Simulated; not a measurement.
C started on a Si site in β-Si3N4, 42 atoms, charge −1 (first site at 0.232, 0.406, 0.417 in fractions of the cell)

All numbers come from an electronic-structure code (PAW, plane waves, no spin–orbit coupling) at the single k point (¼, ¼, ¼) without its symmetry partners. The atoms were relaxed with PBEsol in a fixed cell; other functionals are single points on those atoms unless said otherwise. The valence top and gap of the host come from its small cell on a dense mesh, with the band extrema sought between the mesh points, lined up by the mean potential, PBEsol gap 4.19 eV, HSE06 gap 5.76 eV, r²SCAN gap 4.98 eV. The charge correction uses an assumed dielectric constant of 8.

Relaxed structure:

```cif
data_structure
_symmetry_space_group_name_H-M 'P 1'
_symmetry_Int_Tables_number 1
_cell_length_a 7.6247
_cell_length_b 7.6247
_cell_length_c 8.7313
_cell_angle_alpha 90.000
_cell_angle_beta 90.000
_cell_angle_gamma 120.000
_cell_volume 439.60
loop_
_atom_site_label
_atom_site_type_symbol
_atom_site_fract_x
_atom_site_fract_y
_atom_site_fract_z
_atom_site_occupancy
Si1 Si 0.17402 0.77104 0.08423 1
Si2 Si 0.17323 0.75021 0.41678 1
Si3 Si 0.17417 0.77127 0.74924 1
Si4 Si 0.22649 0.40655 0.09181 1
Si5 Si 0.22655 0.40649 0.74185 1
Si6 Si 0.59345 0.82495 0.08396 1
Si7 Si 0.58807 0.81447 0.41688 1
Si8 Si 0.59332 0.82494 0.74976 1
Si9 Si 0.82674 0.22820 0.26853 1
Si10 Si 0.82680 0.22807 0.56474 1
Si11 Si 0.82730 0.23203 0.91664 1
Si12 Si 0.76723 0.59097 0.24971 1
Si13 Si 0.76728 0.59100 0.58359 1
Si14 Si 0.76773 0.59242 0.91659 1
Si15 Si 0.40444 0.17834 0.25625 1
Si16 Si 0.40457 0.17841 0.57705 1
Si17 Si 0.40443 0.17989 0.91679 1
C1 C 0.24012 0.41048 0.41678 1
N1 N 0.33196 0.66860 0.08454 1
N2 N 0.32617 0.63689 0.41673 1
N3 N 0.33191 0.66860 0.74892 1
N4 N 0.66533 0.33275 0.24823 1
N5 N 0.66554 0.33276 0.58437 1
N6 N 0.66636 0.33292 0.91616 1
N7 N 0.32403 0.03637 0.08557 1
N8 N 0.33217 0.01855 0.41670 1
N9 N 0.32416 0.03663 0.74790 1
N10 N 0.96535 0.29460 0.08851 1
N11 N 0.01169 0.31546 0.41668 1
N12 N 0.96548 0.29435 0.74500 1
N13 N 0.70088 0.67021 0.08282 1
N14 N 0.70559 0.67049 0.41672 1
N15 N 0.70070 0.67018 0.75059 1
N16 N 0.66664 0.96237 0.25192 1
N17 N 0.66635 0.96243 0.58183 1
N18 N 0.66627 0.96863 0.91687 1
N19 N 0.02930 0.69652 0.24987 1
N20 N 0.02934 0.69665 0.58361 1
N21 N 0.03012 0.70227 0.91667 1
N22 N 0.29984 0.34073 0.26949 1
N23 N 0.30023 0.34122 0.56386 1
N24 N 0.29848 0.33577 0.91695 1
```

Chemical potentials μ are those of reference phases of the elements at zero temperature by the same functional (the usual solids, diamond for C, grey Sn, and the molecules H2, N2, O2, F2, Cl2, Br2 and S8).

```csv
functional,E(defect) − E(host) − Σ nμ + q·E_VBM (eV),monopole (eV),alignment (eV),formation energy at E_F = VBM (eV),moment (μB),"wall time, shared host"
PBEsol,8.81,0.33,-0.08,9.06,1.0,60 s on 7 threads of Neoverse-V2 (relaxation)
```

(1) Estimate the formation energy and moment that HSE06 gives on these atoms.

HSE06 one-electron levels near the gap (the ten most localised at most), from the host's valence top, not corrected for the charge's images:

```csv
level (eV),spin,filling,atoms sharing it,element of the atom with most weight
3.26,up,1.00,9.2,Si
5.21,down,0.00,22.4,spread
5.40,up,0.00,15.9,spread
5.71,down,0.00,23.2,spread
6.02,up,0.00,30.5,spread
```

r²SCAN one-electron levels near the gap (the ten most localised at most), from the host's valence top, not corrected for the charge's images:

| level (eV) | spin | filling | atoms sharing it | element of the atom with most weight |
| --- | --- | --- | --- | --- |
| 2.90 | up | 1.00 | 9.5 | Si |
| 4.32 | down | 0.00 | 21.1 | spread |
| 4.49 | up | 0.00 | 14.9 | spread |
| 4.85 | down | 0.00 | 22.5 | spread |
| 5.17 | up | 0.00 | 29.9 | spread |
| 5.23 | down | 0.00 | 31.6 | spread |

All elements are taken at their own reference at once; growth conditions shift these energies, within the limits that competing phases set.

One k point and a cell of this size can leave errors of several tenths of an eV in such numbers.

Results:

(1) 10.75 eV at E_F = VBM (10.48 eV before the monopole term 0.33 eV and the alignment -0.06 eV), moment 1.0 μB. r²SCAN gives 10.11 eV.
